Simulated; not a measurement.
Na3Sb built on the BiF3 prototype at its r2SCAN geometry, run at 2 levels of theory. All values are calculated for a non-magnetic cell, which may be hypothetical.

The HSE06+SOC input:
```yaml
crystal:
  lattice:
    - [0.0, 3.7308465555, 3.7308465555]
    - [3.7308465555, 0.0, 3.7308465555]
    - [3.7308465555, 3.7308465555, 0.0]
  atoms:
    - { symbol: Na, position: [0.25, 0.25, 0.25] }
    - { symbol: Na, position: [0.75, 0.75, 0.75] }
    - { symbol: Na, position: [0.5, 0.5, 0.5] }
    - { symbol: Sb, position: [0.0, 0.0, 0.0] }
kpoints:
  mp_grid: { grid: [4, 4, 4] }
  band_path:
    path:
      - [0.0, 0.0, 0.0]
      - [0.5, 0.0, 0.5]
      - [0.625, 0.25, 0.625]
      - [0.375, 0.375, 0.75]
      - [0.5, 0.5, 0.5]
      - [0.5, 0.25, 0.75]
    npoints: 1
hamiltonian:
  xc: hse06
scf:
  occupations: { method: fermi_dirac, width: 0.02 }
  n_extra_bands: 10
magnetization:
  noncollinear: true
  spin_orbit: true
output:
  eigenvalues: true
```

Main results, then, where recorded, the levels near the gap in eV from the Fermi energy (columns number the bands from 0), one row a point of the path (Γ, X, U, K, L, W):
```
Crystal: 4 atoms, lattice volume = 103.861 Å³
Symmetry: 48 space group operations + 48 with time reversal
Magnetic group: BNS 225.117 (UNI 1619)
```
```
Basis set: ecut = 420 eV, 2085 PW (Γ)
k-points: 8 of 64
Exchange kernel: α = 0.2500, screened, ω = 0.2079 Å⁻¹, Wigner–Seitz truncation, v(0) = 1045.3354 eV·Å³, q-mesh 4×4×4
hybrid outer 1: dexx = +6.302e-3 eV, tail = 4.41e-5 eV
hybrid outer 2: dexx = +5.290e-7 eV, tail = 1.49e-7 eV, Δε = 6.30e-3 eV
hybrid SCF converged: 2 outer / 8 inner (+6 warm-up)
Free energy (F): -10948.268979 eV
Fermi energy:    5.019437 eV
```
```tsv
band_34	band_35	band_36	band_37	band_38	band_39	band_40	band_41	band_42	band_43	band_44	band_45	band_46	band_47
-9.654	-9.654	-1.069	-1.069	-0.457	-0.457	-0.457	-0.457	0.443	0.443	3.914	3.914	3.916	3.916
-9.007	-9.007	-3.208	-3.208	-1.814	-1.814	-1.531	-1.531	0.599	0.599	2.324	2.324	6.327	6.327
-9.014	-9.014	-2.929	-2.929	-2.549	-2.549	-1.450	-1.450	1.400	1.400	3.578	3.578	5.037	5.037
-9.014	-9.014	-2.929	-2.929	-2.549	-2.549	-1.450	-1.450	1.400	1.400	3.578	3.578	5.037	5.037
-9.154	-9.154	-3.587	-3.587	-1.158	-1.158	-0.784	-0.784	1.789	1.789	3.292	3.292	3.294	3.294
-8.998	-8.998	-2.748	-2.748	-2.475	-2.475	-2.051	-2.051	2.251	2.251	3.590	3.590	4.340	4.340
```

The HSE06+SOC gap is direct at Γ: 0.90 eV.

**Question.** Another run on the same cell gave
```
Basis set: ecut = 420 eV, 2085 PW (Γ)
k-points: 8 of 64
hybrid outer 1: dexx = +5.936e-4 eV, tail = 9.68e-7 eV
hybrid outer 2: dexx = +1.925e-9 eV, tail = 2.07e-9 eV, Δε = 8.84e-4 eV
hybrid SCF converged: 2 outer / 8 inner (+4 warm-up)
Free energy (F): -10947.064130 eV
Fermi energy:    4.481465 eV
--- Stress (GPa, compression-positive) ---
        0.452008       0.000000       0.000000
        0.000000       0.452008       0.000000
        0.000000       0.000000       0.452008
  P = ⅓ Tr σ = 0.4520 GPa (4.520 kbar)
```
```tsv
band_17	band_18	band_19	band_20	band_21	band_22	band_23
-8.532	0.000	0.000	0.000	0.916	4.409	4.409
-7.949	-2.433	-0.977	-0.977	1.151	2.840	6.875
-7.955	-2.138	-1.863	-0.777	1.935	4.070	5.503
-7.955	-2.138	-1.863	-0.777	1.935	4.070	5.503
-8.081	-2.812	-0.299	-0.299	2.280	3.801	3.801
-7.941	-1.863	-1.863	-1.402	2.790	4.056	4.849
```
Which level of theory gave it?

**Answer.** It is DDH-PBE0, judged by the exchange loop and the size of the gap (a near hybrid could fit too), on 4×4×4; the blocks that differ from the first input, but for the band path:
```yaml
crystal:
  # lattice and atoms as above
  host: atoms
hamiltonian:
  xc:
    exchange: pbe
    correlation: pbe
    exx: { coeff: inverse_dielectric }
scf:
  occupations: { method: fixed }
  n_extra_bands: 5
output:
  forces: true
  stress: true
  eigenvalues: true
```
(magnetization left out)
The DDH-PBE0 gap is direct at Γ: 0.92 eV. The mean stress, +0.5 GPa, is small, and the program warns that its thresholds are loose for a hybrid's stress.

Totals of different functionals, or with and without spin-orbit coupling, can't be compared.

Only the levels marked +SOC include spin-orbit coupling.

The meshes of the hybrids are coarse, so their gaps aren't converged to the digits shown.

Run times: 6 timed runs behind this (inputs of 4 atoms) needed 3.2 s to 4.7 min of wall time each (median 32 s), on 2 threads of Arm Neoverse V1. For example: PBE band structure, 3.2 s; PBE relaxation, 5.6 s; r2SCAN relaxation, 15 s. Launch command: `dft run input.yaml --threads 2 --pin off --max-ram 2211MiB --backend cpu --events-out ev --progress --plain --runs-dir out`. This isn't a like-for-like benchmark. The machines were shared, so the times are rough. The program was a development build.
